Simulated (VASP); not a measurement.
# SrO: band structure

SrO, Fm-3m (no. 225), 2 atoms in the cell. SCAN; PAW potentials Sr_sv, O (PBE set).

What the run is for: bands; k points a path segment: 32; Route: KPOINTS_OPT.

## Input

INCAR:
```
  METAGGA = SCAN
  ISMEAR = 0
  SIGMA = 0.03
  LWAVE = F
  LCHARG = F
  NBANDS = 30
  PREC = Accurate
  LASPH = T
  LREAL = F
  ALGO = Normal
  EDIFF = 1E-7
  NELM = 120
  GGA_COMPAT = F
  ENCUT = 640
  EFERMI = MIDGAP
  LMIXTAU = T
```

KPOINTS:
```
Automatic mesh
0
Gamma
  9 9 9
  0 0 0
```

KPOINTS_OPT:
```
path GXWKGLUWLK,UX
32
line-mode
reciprocal
 0.0000000000  0.0000000000  0.0000000000  G
 0.5000000000  0.0000000000  0.5000000000  X

 0.5000000000  0.0000000000  0.5000000000  X
 0.5000000000  0.2500000000  0.7500000000  W

 0.5000000000  0.2500000000  0.7500000000  W
 0.3750000000  0.3750000000  0.7500000000  K

 0.3750000000  0.3750000000  0.7500000000  K
 0.0000000000  0.0000000000  0.0000000000  G

 0.0000000000  0.0000000000  0.0000000000  G
 0.5000000000  0.5000000000  0.5000000000  L

 0.5000000000  0.5000000000  0.5000000000  L
 0.6250000000  0.2500000000  0.6250000000  U

 0.6250000000  0.2500000000  0.6250000000  U
 0.5000000000  0.2500000000  0.7500000000  W

 0.5000000000  0.2500000000  0.7500000000  W
 0.5000000000  0.5000000000  0.5000000000  L

 0.5000000000  0.5000000000  0.5000000000  L
 0.3750000000  0.3750000000  0.7500000000  K

 0.6250000000  0.2500000000  0.6250000000  U
 0.5000000000  0.0000000000  0.5000000000  X
```

POSCAR:
```
SrO
1.0
    0.0000000000      2.5663000000      2.5663000000
    2.5663000000      0.0000000000      2.5663000000
    2.5663000000      2.5663000000      0.0000000000
Sr O
1 1
Direct
    0.5000000000      0.5000000000      0.5000000000
    0.0000000000      0.0000000000      0.0000000000
```

Commands:
```
cat potpaw_PBE.64/Sr_sv/POTCAR potpaw_PBE.64/O/POTCAR > POTCAR
mpirun -np 1 vasp_std > vasp.out
```

## Result

- Smallest gap over path and mesh (eV): 3.722
- Fermi level (eV): 3.235

Limits: SCAN gaps are mostly well below measured ones.

VASP 6.6.1 took 489 s on 1 core (Intel Xeon 6975P-C (Granite Rapids)), a shared host.
